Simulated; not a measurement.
ZnCdS₂, ordered on the wurtzite lattice (P3m1) with 4 atoms a cell at its r2SCAN geometry, in a plane-wave code. One r2SCAN run serves as the base. The settings are then varied one at a time, some on purpose to values that make no sense. Doubtful ones may also carry a cap on iterations. All numbers are computed, and spin polarisation is off unless an edit sets a moment.

Base input:
```yaml
crystal:
  lattice:
    - [3.9653043029, 0.0, 0.0]
    - [-1.9826521514, 3.43405426, 0.0]
    - [0.0, 0.0, 6.5750963367]
  atoms:
    - { symbol: Zn, position: [0.3333333333, 0.6666666667, -0.0007104825] }
    - { symbol: Cd, position: [0.6666666667, 0.3333333333, 0.5061328556] }
    - { symbol: S, position: [0.3333333333, 0.6666666667, 0.3530903317] }
    - { symbol: S, position: [0.6666666667, 0.3333333333, 0.891487295] }
kpoints:
  mp_grid: { grid: [6, 6, 4] }
hamiltonian:
  xc: r2scan
scf:
  occupations: { method: fixed }
  n_extra_bands: 5
output:
  forces: true
  stress: true
  eigenvalues: true
```

Base results:
```
Basis set: ecut = 500 eV, 2249 PW (Γ)
Symmetry: 6 space group operations
Space group: P3m1 (ITA 156)
k-points: 24 of 144 (time reversal used)
SCF converged after 8 iterations
Free energy (F): -13408.920713 eV
Fermi energy:    6.171966 eV
--- Forces (eV/Å), atoms counted from 1 ---
  atom   1  Zn      0.00000      0.00000      0.00483
  atom   2  Cd      0.00000      0.00000      0.00427
  atom   3  S       0.00000      0.00000    -0.00442
  atom   4  S       0.00000      0.00000    -0.00470
--- Stress (GPa, compression-positive) ---
        0.000592       0.000000       0.000000
        0.000000       0.000592       0.000000
        0.000000       0.000000      -0.009103
  P = ⅓ Tr σ = -0.0026 GPa (-0.026 kbar)
```
The gap over this mesh is 1.884 eV.

Run as `dft run input.yaml --threads 4 --pin off --max-ram 3686MiB --backend cpu --events-out ev --progress --plain --runs-dir out`. Wall time 7 s on 4 threads of Arm Neoverse N1, on a shared host, load about 0.9 per core; peak host memory 0.53 GiB.

Q: The input is altered as follows. How does the run end?
```yaml
scf:
  occupations: { method: methfessel_paxton, width: 0.2 }
```

A: Energy, stress and gap stay within 1 meV an atom, 0.1 GPa and 0.005 eV of the base.

Q: The input is altered as follows. How does the run end?
```yaml
scf:
  mixing: { preconditioner: resta }
```

A: It converges in 8 iterations, as the base does. This key steers the way to the solution, not the solution: the results stay as they were.

Q: What happens with this change?
```yaml
kpoints:
  mp_grid: { grid: [3, 3, 3] }
```

A: The free energy moves by +42 meV an atom, the mean stress by +0.47 GPa and the gap on the mesh by -0.017 eV (to 1.867). The mesh is too coarse.
Lines that differ from the base's log, and the results:
```
k-points: 7 of 27 (time reversal used)
SCF converged after 8 iterations
Free energy (F): -13408.753543 eV
Fermi energy:    6.208364 eV
--- Forces (eV/Å), atoms counted from 1 ---
  atom   1  Zn      0.00000      0.00000      0.04407
  atom   2  Cd      0.00000      0.00000      0.04637
  atom   3  S       0.00000      0.00000    -0.07081
  atom   4  S       0.00000      0.00000    -0.01963
--- Stress (GPa, compression-positive) ---
        0.846562       0.000000       0.000000
        0.000000       0.846562       0.000000
        0.000000       0.000000      -0.296927
  P = ⅓ Tr σ = 0.4654 GPa (4.654 kbar)
--- Band table (eV; the first three rows and the last of 7) ---
  k-point 0: bands = […, 1.1758, 5.2111, 5.2111, 5.9602, 6.2084, 6.2084, 8.0753, 9.6359, 12.9121, 12.9121, …]
  k-point 1: bands = […, 2.3541, 4.4312, 5.3575, 5.3575, 6.0362, 6.0362, 9.2043, 9.8856, 12.3235, 13.0093, …]
  k-point 2: bands = […, 1.7311, 2.8000, 3.4555, 4.2810, 5.1530, 5.6221, 10.1070, 10.5966, 11.8515, 13.1020, …]
  k-point 6: bands = […, 1.5427, 2.1358, 2.9266, 3.9200, 4.5776, 4.6877, 11.0960, 11.3183, 11.5914, 13.0974, …]
```

Q: Predict the outcome of this edit.
```yaml
scf:
  occupations: { method: cold, width: 0.2 }
```

A: Energy, stress and gap stay within 1 meV an atom, 0.1 GPa and 0.005 eV of the base.

Q: What happens with this change?
```yaml
accuracy: high
```

A: Energy, stress and gap stay within 1 meV an atom, 0.1 GPa and 0.005 eV of the base. The result hardly depends on this setting here.

Q: Predict the outcome of this edit.
```yaml
accuracy: low
```

A: Energy, stress and gap stay within 1 meV an atom, 0.1 GPa and 0.005 eV of the base. The result hardly depends on this setting here.

The runs are scalar-relativistic, without spin-orbit coupling.
